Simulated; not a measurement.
Energy ranking of ZrZn₃N₂ structures

Level of theory: DFT PBE, scalar-relativistic, plane waves, PAW. Settings: cutoff 420 eV, Γ-centred meshes spaced at most about 0.3 Å⁻¹, and about 0.25 Å⁻¹ or finer for metals (2π included), Gaussian smearing. No spin polarisation.

The zero of energy is the elements' standard structures at the same level (N₂ as a molecule); no fitted shifts are applied.

These are static total energies at zero pressure. The comparison covers the computed candidates alone.

Invented guesses were relaxed alike, and ends that match in structure were merged. ΔE counts from the first row. Coordination counts N atoms around Zn and Zr (those within 1.25 times the shortest such distance or 1.15 times the sum of covalent radii, 1.27 where that leaves under three; the shortest distance is added where it exceeds 1.18 times the sum of covalent radii; a slash parts the counts of unlike sites). The ends were matched against large subsets of the Crystallography Open Database and the Materials Project, so a missing match doesn't prove that a structure is unreported.

| # | reached from | type and space group | atoms | Å³/atom | coordination | ΔE (meV/atom) | gap on mesh (eV) | in databases |
| --- | --- | --- | --- | --- | --- | --- | --- | --- |
| 1 | NaH2Pd3 type (Cmmm) | Cmmm (No. 65) | 6 | 13.8 | Zr 2, Zn 2/4 | 0 | 0.00 | no match |
| 2 | YCo3B2 type (P6/mmm) | P6/mmm (No. 191) | 6 | 12.5 | Zr 6 from 2.9 Å, Zn 4 | 270 | 0.00 | no match |
| 3 | random cell | P6/mmm (No. 191) | 6 | 19.6 | Zr 2, Zn 4 from 2.6 Å | 420 | 0.00 | no match |
| 4 | CeGa2Ni3 type (Cmmm) | Cmmm (No. 65) | 6 | 13.6 | Zr 8 from 3.2 Å, Zn 4/4 from 2.8 Å | 582 | 0.00 | no match |
| 5 | random cell | Cmmm (No. 65) | 6 | 15.6 | Zr 8 from 3.4 Å, Zn 4/4 from 2.9 Å | 1299 | 0.00 | no match |

The lowest: Space group Cmmm (No. 65), orthorhombic, a = 6.407 Å, b = 8.041 Å, c = 3.211 Å. Zr has 2 N at 2.10 Å, 10 Zn at 3.03–3.20 Å and 2 Zr at 3.21 Å; around Zn on a site of symmetry mmm lie 2 N at 1.92 Å, 10 Zn at 3.03–3.21 Å and 2 Zr at 3.20 Å; Zn on a site of symmetry 2/m has 4 N at 2.27 Å, 4 Zr at 3.03 Å and 8 Zn at 3.03–3.21 Å; N is surrounded by 1 Zn at 1.92 Å, 1 Zr at 2.10 Å and 4 Zn at 2.27 Å. Its energy over the elements is +0.08 eV/atom. The separate elements lie lower, so it is unstable against them. An observed structure of this formula, if there is one, may be missing.

```yaml
crystal:
  lattice:
    - [3.20336, -4.02032, 0.00000]
    - [3.20336, 4.02032, 0.00000]
    - [0.00000, 0.00000, 3.21106]
  atoms:
    - { symbol: Zr, position: [0.50000, 0.50000, 0.00000] }
    - { symbol: Zn, position: [0.00000, 0.00000, 0.00000] }
    - { symbol: Zn, position: [0.50000, 0.00000, 0.50000] }
    - { symbol: Zn, position: [0.00000, 0.50000, 0.50000] }
    - { symbol: N, position: [0.23867, 0.76133, 0.00000] }
    - { symbol: N, position: [0.76133, 0.23867, 0.00000] }
```

The second: Space group P6/mmm (No. 191), hexagonal, a = 5.098 Å, c = 3.320 Å. Zr is surrounded by 6 N at 2.94 Å, 12 Zn at 3.04 Å and 2 Zr at 3.32 Å; Zn is surrounded by 4 N at 2.22 Å, 4 Zn at 2.55 Å and 4 Zr at 3.04 Å; around N lie 6 Zn at 2.22 Å, 3 Zr at 2.94 Å and 3 N at 2.94 Å. Counting N atoms around Zn and Zr, the first has Zr 2, Zn 2/4 and the second has Zr 6 from 2.9 Å, Zn 4. Cells relaxed within their symmetry can be saddle points. Some types were kept out of the candidates beforehand, so the set may lack a known form.
